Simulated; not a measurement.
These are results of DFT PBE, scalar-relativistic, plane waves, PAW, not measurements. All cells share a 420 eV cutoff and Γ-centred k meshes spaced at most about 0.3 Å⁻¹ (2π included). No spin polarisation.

Temperature and zero-point effects are left out.

Two forms of Y3ScO6 were relaxed alike.

A.

```cif
data_structure
_symmetry_space_group_name_H-M 'R3:H'
_symmetry_Int_Tables_number 146
_cell_length_a 5.6950
_cell_length_b 5.6950
_cell_length_c 14.9247
_cell_angle_alpha 90.000
_cell_angle_beta 90.000
_cell_angle_gamma 120.000
_cell_volume 419.20
loop_
_atom_site_label
_atom_site_type_symbol
_atom_site_symmetry_multiplicity
_atom_site_Wyckoff_symbol
_atom_site_fract_x
_atom_site_fract_y
_atom_site_fract_z
_atom_site_occupancy
Y1 Y 3 a 0.66667 0.33333 0.19208 1
Y2 Y 3 a 0.33333 0.66667 0.30790 1
Y3 Y 3 a 0.00000 0.00000 0.13882 1
Sc1 Sc 3 a 0.33333 0.66667 0.02029 1
O1 O 9 b 0.98158 0.62273 0.08297 1
O2 O 9 b 0.29003 0.00752 0.25289 1
```

B.

```cif
data_structure
_symmetry_space_group_name_H-M 'R3m:H'
_symmetry_Int_Tables_number 160
_cell_length_a 3.6342
_cell_length_b 3.6342
_cell_length_c 36.3275
_cell_angle_alpha 90.000
_cell_angle_beta 90.000
_cell_angle_gamma 120.000
_cell_volume 415.51
loop_
_atom_site_label
_atom_site_type_symbol
_atom_site_symmetry_multiplicity
_atom_site_Wyckoff_symbol
_atom_site_fract_x
_atom_site_fract_y
_atom_site_fract_z
_atom_site_occupancy
Y1 Y 3 a 0.66667 0.33333 0.17276 1
Y2 Y 3 a 0.66667 0.33333 0.00796 1
Y3 Y 3 a 0.00000 0.00000 0.09080 1
Sc1 Sc 3 a 0.00000 0.00000 0.25228 1
O1 O 3 a 0.66667 0.33333 0.24403 1
O2 O 3 a 0.66667 0.33333 0.07674 1
O3 O 3 a 0.00000 0.00000 0.19291 1
O4 O 3 a 0.00000 0.00000 0.02844 1
O5 O 3 a 0.00000 0.00000 0.30632 1
O6 O 3 a 0.33333 0.66667 0.13588 1
```

Question: Which is lower in energy, and by how much?

Answer: A is lower, by 23 meV/atom. A has Y and Sc ordered on corundum sites, space group R3 (No. 146), 14.0 Å³/atom and a gap of 4.60 eV on its mesh; B has space group R3m (No. 160), 13.9 Å³/atom and a gap of 2.98 eV. Counting O atoms around Sc and Y (those within 1.25 times the shortest such distance or 1.15 times the sum of covalent radii; a plus sign parts nearer from farther groups; a slash parts the counts of unlike sites), A has Y 6, Sc 6 and B has Y 3+4/4+3, Sc 5. In A, around Y on its first site lie 3 O at 2.21 Å and 3 O at 2.37 Å; Sc has 6 O at 2.11–2.22 Å, 4 Y at 3.21–3.36 Å and 3 Y at 3.73 Å; around O on its first site lie 1 Sc at 2.11 Å and 3 Y at 2.26–2.37 Å; 3 more sites not described. In B, around Y on its first site lie 3 O at 2.22 Å, 4 O at 2.49–2.59 Å, 1 O at 3.49 Å and 3 Sc at 3.57 Å; around Sc lie 1 O at 1.96 Å, 4 O at 2.12–2.16 Å, 3 Y at 3.57 Å, 6 Sc at 3.63 Å and 3 Y at 3.85 Å; O on its first site has 3 Sc at 2.12 Å and 1 Y at 2.59 Å; 7 more sites not described. Origin: A, invented; B, invented, then shaken at random and relaxed again. Shaken at random and relaxed again, A came back. Checks on A: no imaginary mode on a 2×2×2 q mesh.

Kohn–Sham gaps at this level usually fall short of measured ones. Cells without such a test can be saddle points.
